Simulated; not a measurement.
# TiTe (F-43m): single point with PBE

Aim: the single point of TiTe with PBE.

Program: an electronic-structure code. These are calculated values, not measurements. Logs are shortened: lines on timing, memory, paths and dates and some standing lists are left out, and cuts for length are marked.

## Step 1: Starting point

The structure is cubic, space group F-43m (No. 216). Conventional cell: a = 6.621 Å, b = 6.621 Å, c = 6.621 Å, α = 90.00°, β = 90.00°, γ = 90.00°. Ti (site symmetry -43m) is surrounded by 4 Te at 2.87 Å. Around Te (site symmetry -43m) lie 4 Ti at 2.87 Å.

The cell comes from a database or a generator and needn't be the stable form of this composition.

## Step 2: Single point, PBE, collinear spin, program default start, total moment locked

input.yaml reads:

```yaml
crystal:
  lattice:
    - [0.0, 3.31059896, 3.31059896]
    - [3.31059896, 0.0, 3.31059896]
    - [3.31059896, 3.31059896, 0.0]
  atoms:
    - { symbol: Ti, position: [0.0, 0.0, 0.0] }
    - { symbol: Te, position: [0.25, 0.25, 0.25] }
kpoints:
  mp_grid: { grid: [5, 5, 5] }
scf:
  occupations: { method: gaussian, width: 0.05 }
hamiltonian:
  xc: pbe
  pseudopotentials: { kind: all_electron, lapw: { basis_error: 0.001 } }
magnetization:
  spin_polarized: true
  initial_magnetization: 0.0
  spin_locking: { lock_magnetization: hard }
output:
  forces: true
  stress: true
  eigenvalues: true
```

Potentials or basis: all-electron LAPW, scalar-relativistic.

Run with:

```sh
dft run input.yaml --threads 1 --pin off --max-ram 3072MiB --backend cpu --events-out ev --progress --plain --runs-dir out
```

Log:

```text
Warning: RAYON_NUM_THREADS=1 ignored (pool sized by the plan → 1); use --threads N
LAPW: plane waves up to 7.585 Å⁻¹, error target 1.0e-3 eV per atom; small_component_spin mean_spin; Ti in spheres of 1.399 Å, 12 of its electrons in bands, Dirac shells []; Te in spheres of 1.468 Å, 24 of its electrons in bands, Dirac shells [] (how accurate: hamiltonian.pseudopotentials.lapw.basis_error, Limitations)
Engine: dft, aarch64-unknown-linux-gnu
Pseudopotentials: kind: all_electron
Pseudopotential: Ti, LAPW, valence charge 12, lapw/all_electron/scalar/gaussian/Ti, Koelling and Harmon's equation, gaussian nucleus
Pseudopotential: Te, LAPW, valence charge 24, lapw/all_electron/scalar/gaussian/Te, Koelling and Harmon's equation, gaussian nucleus
Functional definition: PBE
  parameter kappa = 0.804
  parameter beta = 0.06672455060314922
  exchange = pbe_x(kappa = kappa, mu = beta*pi^2/3)
  correlation = pbe_c(beta = beta)
Crystal: 2 atoms, lattice volume = 72.569 Å³
Basis set: ecut = 219.2073886629556 eV, 531 PW (Γ), exchange–correlation at level 2
Bands: 22, of which v1, the nominal top of the filled ones, is band 18 counted from 1 (17 counted from 0)
Symmetry: 24 space group operations
Space group: F-43m (ITA 216), of the structure as read, at distance tolerance 4.2e-5 Å
k-points: 10 of 125 (time reversal used)
Non-local potential: Ti, projectors of the file, none
Non-local potential: Te, projectors of the file, none
Initial density: superposition of atomic densities (chi_scale 0.1, normalization cell, long waves kept (reshape's long-wave potential 0.00 eV rms))
Initial wavefunctions: plane waves of lowest kinetic energy (no species holds an atomic orbital)
Functional: x = pbe(κ = 0.804, μ = 0.2195149727645171), c = pbe(β = 0.06672455060314922)
iter 1 solved again at ethr=7.93e-4 eV; its pass at ethr=1.00e-1 eV (dr2=2.85e-1 eV) is discarded
SCF iter   1: F=—  HF=-208117.565125 eV  |F-HF|=—  |Δ(HF+E_count)|=         —  Δρ=8.32e-3 (↑8.32e-3 ↓8.32e-3)  dr2=2.87e-1  dr2_m=0.00e0  M=0.000 μB ∫|m|=0.000 μB  β_m=0.30  ethr=7.93e-4  ⟨swp⟩=2.6  Hψ=1469  notcnv=0
preconditioner: auto → none  [insulator: Δε(μ)=0.074 eV  Ē_g=5.075 eV  σ=0.050 eV  W_gap=0.64  n_scr=14 (ndim 8)  ℏωp=13.8 eV  f_vac=0.088  D(μ)=5.56/eV (n_scr^D=58)  ε∞_Penn≈8.4]
SCF iter   2: F=—  HF=-208117.540545 eV  |F-HF|=—  |Δ(HF+E_count)|=   2.46e-2  Δρ=5.49e-3 (↑5.49e-3 ↓5.49e-3)  dr2=1.12e-1  dr2_m=0.00e0  M=0.000 μB ∫|m|=0.000 μB  β_m=0.55  ethr=7.93e-4  ⟨swp⟩=2.0  Hψ=672  notcnv=0
iter 3 solved again at ethr=2.56e-6 eV; its pass at ethr=3.10e-4 eV (dr2=9.23e-4 eV) is discarded
SCF iter   3: F=—  HF=-208117.537902 eV  |F-HF|=—  |Δ(HF+E_count)|=   2.64e-3  Δρ=6.17e-4 (↑6.17e-4 ↓6.17e-4)  dr2=9.17e-4  dr2_m=0.00e0  M=0.000 μB ∫|m|=0.000 μB  β_m=0.58  ethr=2.56e-6  ⟨swp⟩=2.6  Hψ=1156  notcnv=0
SCF iter   4: F=—  HF=-208117.539203 eV  |F-HF|=—  |Δ(HF+E_count)|=         —  Δρ=5.30e-4 (↑5.30e-4 ↓5.30e-4)  dr2=1.99e-3  dr2_m=0.00e0  M=0.000 μB ∫|m|=0.000 μB  β_m=0.58  ethr=2.55e-6  ⟨swp⟩=3.0  Hψ=701  notcnv=0
the basis was enlarged: its passes take 373.2 KiB over the memory plan, 2 of 2 planned eigensolver slots
SCF iter   5: F=—  HF=-208117.538548 eV  |F-HF|=—  |Δ(HF+E_count)|=   6.55e-4  Δρ=1.25e-4 (↑1.25e-4 ↓1.25e-4)  dr2=5.57e-5  dr2_m=0.00e0  M=0.000 μB ∫|m|=0.000 μB  β_m=0.56  ethr=2.55e-6  ⟨swp⟩=2.9  Hψ=676  notcnv=0
SCF iter   6: F=—  HF=-208117.538547 eV  |F-HF|=—  |Δ(HF+E_count)|=   6.83e-7  Δρ=2.85e-5 (↑2.85e-5 ↓2.85e-5)  dr2=2.22e-6  dr2_m=0.00e0  M=0.000 μB ∫|m|=0.000 μB  β_m=0.62  ethr=1.55e-7  ⟨swp⟩=3.0  Hψ=692  notcnv=0
SCF iter   7: F=—  HF=-208117.538551 eV  |F-HF|=—  |Δ(HF+E_count)|=   3.88e-6  Δρ=5.86e-6 (↑5.86e-6 ↓5.86e-6)  dr2=8.66e-8  dr2_m=0.00e0  M=0.000 μB ∫|m|=0.000 μB  β_m=0.73  ethr=6.17e-9  ⟨swp⟩=3.0  Hψ=706  notcnv=0
SCF iter   8: F=-208117.538551 eV  HF=-208117.538551 eV  |F-HF|=1.19e-9  |Δ(HF+E_count)|=   1.40e-7  Δρ=5.43e-7 (↑5.43e-7 ↓5.43e-7)  dr2=7.87e-10  dr2_m=0.00e0  M=0.000 μB ∫|m|=0.000 μB  ethr=2.41e-10  ⟨swp⟩=3.0  Hψ=708  notcnv=0
SCF 1 converged in 8 iterations: F = -208117.538551 eV  dr2 = 7.87e-10
Symmetry: 8 space group operations
k-points: 18 of 125 (time reversal used)
Initial density: read from a saved state, or passed on in memory by an earlier SCF of this step, an earlier step, the calling program or the single point that the run made first
Initial wavefunctions: those read from a saved state, or passed on in memory by an earlier step or the calling program
iter 1 solved again at ethr=2.18e-12 eV; its pass at ethr=2.78e-6 eV (dr2=7.85e-10 eV) is discarded
SCF iter   1: F=—  HF=-208117.538551 eV  |F-HF|=—  |Δ(HF+E_count)|=         —  Δρ=5.41e-7 (↑5.41e-7 ↓5.41e-7)  dr2=7.86e-10  dr2_m=0.00e0  M=0.000 μB ∫|m|=0.000 μB  ethr=2.18e-12  ⟨swp⟩=4.6  Hψ=4422  notcnv=0
the basis was enlarged: its passes take 373.2 KiB over the memory plan, 2 of 2 planned eigensolver slots
preconditioner: auto → none  [insulator: Δε(μ)=0.080 eV  Ē_g=5.039 eV  σ=0.050 eV  W_gap=0.67  n_scr=14 (ndim 8)  ℏωp=13.8 eV  f_vac=0.122  D(μ)=5.22/eV (n_scr^D=58)  ε∞_Penn≈8.5]
SCF iter   2: F=—  HF=-208117.564483 eV  |F-HF|=—  |Δ(HF+E_count)|=   2.59e-2  Δρ=7.60e-4 (↑5.50e-4 ↓7.60e-4)  dr2=1.35e-3  dr2_m=1.53e-4  M=0.000 μB ∫|m|=0.642 μB  ethr=2.78e-6  ⟨swp⟩=4.1  Hψ=2962  notcnv=0
preconditioner: auto → Kerker (q_TF=auto, 2.427 Å⁻¹)  [metal: Δε(μ)=0.018 eV  Ē_g=5.200 eV  σ=0.050 eV  W_gap=0.20  n_scr=14 (ndim 8)  ℏωp=13.8 eV  f_vac=0.139  D(μ)=8.36/eV (n_scr^D=112)]
spin=Collinear: Kerker preconditioning applied to the charge; magnetization (m = ρ↑ − ρ↓) channel mixes plain (no charge-response kernel on spin).
SCF iter   3: F=—  HF=-208117.569214 eV  |F-HF|=—  |Δ(HF+E_count)|=   4.73e-3  Δρ=1.96e-4 (↑1.96e-4 ↓1.96e-4)  dr2=2.45e-4  dr2_m=5.02e-7  M=-0.000 μB ∫|m|=0.810 μB  ethr=2.78e-6  ⟨swp⟩=3.0  Hψ=2679  notcnv=0
iter 4 solved again at ethr=7.08e-9 eV; its pass at ethr=2.78e-6 eV (dr2=2.55e-6 eV) is discarded
SCF iter   4: F=—  HF=-208117.568790 eV  |F-HF|=—  |Δ(HF+E_count)|=   4.24e-4  Δρ=2.61e-5 (↑2.61e-5 ↓2.49e-5)  dr2=2.56e-6  dr2_m=1.59e-7  M=0.000 μB ∫|m|=0.804 μB  ethr=7.08e-9  ⟨swp⟩=2.7  Hψ=4079  notcnv=0
SCF iter   5: F=—  HF=-208117.568792 eV  |F-HF|=—  |Δ(HF+E_count)|=   2.58e-6  Δρ=6.02e-6 (↑3.82e-6 ↓6.02e-6)  dr2=1.25e-7  dr2_m=4.71e-9  M=0.000 μB ∫|m|=0.805 μB  ethr=3.24e-8  ⟨swp⟩=2.8  Hψ=2433  notcnv=0
SCF iter   6: F=—  HF=-208117.568793 eV  |F-HF|=—  |Δ(HF+E_count)|=   1.36e-7  Δρ=1.40e-6 (↑1.40e-6 ↓8.47e-7)  dr2=7.21e-9  dr2_m=2.05e-10  M=0.000 μB ∫|m|=0.805 μB  ethr=1.50e-9  ⟨swp⟩=3.0  Hψ=2449  notcnv=0
SCF iter   7: F=-208117.568793 eV  HF=-208117.568793 eV  |F-HF|=6.11e-10  |Δ(HF+E_count)|=   2.88e-9  Δρ=3.43e-7 (↑2.91e-7 ↓3.43e-7)  dr2=1.74e-10  dr2_m=4.05e-11  M=-0.000 μB ∫|m|=0.805 μB  ethr=1.38e-10  ⟨swp⟩=2.7  Hψ=2418  notcnv=0
iter 8 did not close the SCF: its close was put off for a basis of augmented plane waves that was refined there (scf_convergence_deferred on its scf_iter line)
SCF iter   8: F=-208117.568793 eV  HF=-208117.568793 eV  |F-HF|=2.33e-10  |Δ(HF+E_count)|=  8.44e-10  Δρ=3.45e-7 (↑3.02e-7 ↓3.45e-7)  dr2=1.75e-10  dr2_m=4.22e-11  M=-0.000 μB ∫|m|=0.805 μB  ethr=2.67e-12 (applied; sched 1.00e-12)  ⟨swp⟩=3.5  Hψ=2754  notcnv=0
SCF iter   9: F=—  HF=-208117.569973 eV  |F-HF|=—  |Δ(HF+E_count)|=         —  Δρ=2.57e-6 (↑2.57e-6 ↓2.37e-6)  dr2=4.86e-9  dr2_m=3.51e-9  M=-0.000 μB ∫|m|=0.809 μB  ethr=4.81e-12  ⟨swp⟩=3.0  Hψ=2542  notcnv=0
the basis was enlarged: its passes take 1.3 MiB over the memory plan, 2 of 2 planned eigensolver slots
SCF iter  10: F=—  HF=-208117.570008 eV  |F-HF|=—  |Δ(HF+E_count)|=   3.52e-5  Δρ=4.38e-6 (↑3.91e-6 ↓4.38e-6)  dr2=1.69e-8  dr2_m=9.06e-9  M=0.000 μB ∫|m|=0.813 μB  ethr=4.10e-8  ⟨swp⟩=2.5  Hψ=2413  notcnv=0
SCF iter  11: F=—  HF=-208117.570009 eV  |F-HF|=—  |Δ(HF+E_count)|=   1.21e-6  Δρ=1.07e-6 (↑7.07e-7 ↓1.07e-6)  dr2=1.54e-9  dr2_m=3.64e-10  M=-0.000 μB ∫|m|=0.814 μB  ethr=1.16e-9  ⟨swp⟩=2.9  Hψ=2463  notcnv=0
SCF iter  12: F=-208117.570009 eV  HF=-208117.570009 eV  |F-HF|=3.06e-9  |Δ(HF+E_count)|=   2.99e-8  Δρ=3.63e-7 (↑3.63e-7 ↓2.36e-7)  dr2=3.92e-10  dr2_m=1.92e-11  M=0.000 μB ∫|m|=0.814 μB  ethr=4.79e-11  ⟨swp⟩=3.0  Hψ=2519  notcnv=0
SCF iter  13: F=-208117.570009 eV  HF=-208117.570009 eV  |F-HF|=2.30e-9  |Δ(HF+E_count)|=   1.11e-9  Δρ=3.61e-7 (↑3.61e-7 ↓2.20e-7)  dr2=3.42e-10  dr2_m=2.20e-11  M=0.000 μB ∫|m|=0.814 μB  ethr=2.70e-12 (applied; sched 1.09e-12)  ⟨swp⟩=3.7  Hψ=2761  notcnv=0
SCF 2 converged in 13 iterations: F = -208117.570009 eV  dr2 = 3.42e-10
iter 1 solved again at ethr=1.00e-12 eV; its pass at ethr=1.00e-1 eV (dr2=3.42e-10 eV) is discarded
SCF iter   1: F=—  HF=-208117.570009 eV  |F-HF|=—  |Δ(HF+E_count)|=         —  Δρ=3.60e-7 (↑3.60e-7 ↓2.19e-7)  dr2=3.36e-10  dr2_m=2.20e-11  M=-0.000 μB ∫|m|=0.814 μB  β_m=0.30  ethr=2.56e-12 (applied; sched 1.00e-12)  ⟨swp⟩=8.4  Hψ=4476  notcnv=0
the basis was enlarged: its passes take 1.3 MiB over the memory plan, 2 of 2 planned eigensolver slots
preconditioner: auto → Kerker (q_TF=auto, 2.427 Å⁻¹)  [metal: Δε(μ)=0.038 eV  Ē_g=5.164 eV  σ=0.050 eV  W_gap=0.36  n_scr=14 (ndim 8)  ℏωp=13.8 eV  f_vac=0.142  D(μ)=7.88/eV (n_scr^D=112)]
spin=Collinear: Kerker preconditioning applied to the charge; magnetization (m = ρ↑ − ρ↓) channel mixes plain (no charge-response kernel on spin).
SCF iter   2: F=-208117.570009 eV  HF=-208117.570009 eV  |F-HF|=2.62e-10  |Δ(HF+E_count)|=  7.28e-10  Δρ=3.03e-7 (↑2.38e-7 ↓3.03e-7)  dr2=3.42e-10  dr2_m=1.69e-11  M=-0.000 μB ∫|m|=0.814 μB  ethr=2.36e-12 (applied; sched 1.00e-12)  ⟨swp⟩=3.0  Hψ=2439  notcnv=0
SCF 3 converged in 2 iterations: F = -208117.570009 eV  dr2 = 3.42e-10
SCF converged after 2 iterations
Stability checked in part: among states of this total moment the SCF's own minimisation did not find this state unstable. No probe was made; neither looks for a lower state of another moment (fixed_total_moment; see scf.lower_state_search)
Magnetization: -0.0000 μB (18.0000 up, 18.0000 down)
Absolute magnetization: 0.8145 μB (∫|ρ↑−ρ↓|)
Spin contamination: 0.5658 ħ² per cell (⟨S²⟩ above its minimum at these occupations)
Per-site moments (μB) at R_I (Å): [(0.006707283472831449, 1.399496704938533), (-0.00018404935509863662, 1.4675660534412451)]
Free energy (F): -208117.570009 eV
Harris-Foulkes:  -208117.570009 eV  (|F-HF|=2.62e-10)
Internal energy: -208117.560165 eV  (E = F + TS)
E sigma→0 (E₀):  -208117.565087 eV
Entropy (-TS):   -0.009844 eV (-4.922 meV/atom)
Fermi energy:    7.779356 (↑ 7.778269, ↓ 7.780485) eV
--- Per-component energies (eV) ---
  E_band       = -1429.839545
  E_kinetic    = 218705.104599
  E_xc         = -5937.829526
  E_electrostatic = -420884.835238  (all electrons and nuclei)
  E_smearing   = -0.009844  (= −TS)
  E_closure    = 0.000000  (closes the sum)
  E_atoms      = -208107.856838  (free atoms, spherical and without spin; not in F)
  Σ components = -208117.570009   (vs F -208117.570009, Δ=0.00e0)
  Basis errors (estimates in eV, not in F): energy 4.4e-4 per atom: plane waves 3.9e-4 (2.3e-4 summed), levels above the bands 0.0e0, relativity 8.3e-9, radial functions 4.8e-5, core shells 6.5e-8; eigenvalues (radial functions only) 7.7e-7; not estimated: angular momenta, meshes, grids; target (lapw.basis_error) 1.0e-3; muffin-tin radii Ti 1.399 Å, Te 1.468 Å
--- Forces (eV/Å), atoms counted from 1 ---
  atom   1  Ti     0.00000000     0.00000000     0.00000000
  atom   2  Te     0.00000000     0.00000000    -0.00000000
  max |Σ_I F_I| component: 2.78e-17 eV/Å
--- Stress (GPa, compression-positive) ---
       -5.367377      -0.000000       0.000000
       -0.000000      -5.304234       0.000000
        0.000000       0.000000      -5.304234
  P = ⅓ Tr σ = -5.3253 GPa (-53.253 kbar)
--- Band table (eV; the first three rows and the last of 36) ---
  k-point 0 ↑: bands = ["-151.9359", "-101.9736", "-101.9736", "-101.9734", "-49.7639", "-29.3120", "-29.3120", "-29.3096", "-29.2989", "-29.2973", "-26.1798", "-26.1798", "-25.7617", "-4.0403", "4.9128", "4.9128", "4.9733", "7.6278", "8.4393", "8.8009", "10.1536", "10.1536"]
  k-point 1 ↑: bands = ["-151.9359", "-101.9736", "-101.9736", "-101.9734", "-49.7639", "-29.3116", "-29.3111", "-29.3090", "-29.2989", "-29.2973", "-26.1820", "-26.1804", "-25.7630", "-3.9043", "4.2939", "4.9344", "4.9836", "7.6128", "8.3875", "9.0728", "9.8088", "9.9010"]
  k-point 2 ↑: bands = ["-151.9359", "-101.9736", "-101.9736", "-101.9734", "-49.7638", "-29.3111", "-29.3100", "-29.3078", "-29.2989", "-29.2973", "-26.1855", "-26.1813", "-25.7651", "-3.6647", "3.5071", "4.9528", "5.0226", "7.7246", "8.2559", "8.4487", "9.2321", "9.4143"]
  k-point 17 ↓: bands = ["-151.9359", "-101.9738", "-101.9734", "-101.9734", "-49.7591", "-29.3102", "-29.3094", "-29.3074", "-29.2992", "-29.2972", "-26.3163", "-25.9050", "-25.9011", "-3.5158", "3.7694", "4.3363", "4.8790", "7.5999", "7.9212", "8.0838", "8.6810", "9.2157"]
```

Run time: 2.2 min. Hardware: 1 thread of Arm Neoverse V2, shared host; peak memory 0.4 GiB.

Results:

| Property | Result |
| --- | --- |
| Free energy | -208117.5700 eV |
| Absolute moment | 0.81 μB per cell |

Caveat: the k mesh is thin for a metal, which can move the energy by tens of meV per atom; the total moment is fixed, so each spin has its own Fermi level. The run has no spin-orbit coupling, so splittings on Te are missing.

## Step 3: For comparison

An earlier run on the cell as given: functional PBE; potentials or basis all-electron LAPW, scalar-relativistic; cutoff 219 eV (chosen from the basis error); basis error allowed 0.001 eV/atom; k mesh 7 × 7 × 7; occupations fermi-dirac, width 0.05 eV; no spin polarisation.

- Pressure: -6.2 GPa
- Band gap on the k mesh: none (metal or under the smearing width)
- Loewdin charges: Ti +0.62; Te -0.46 e
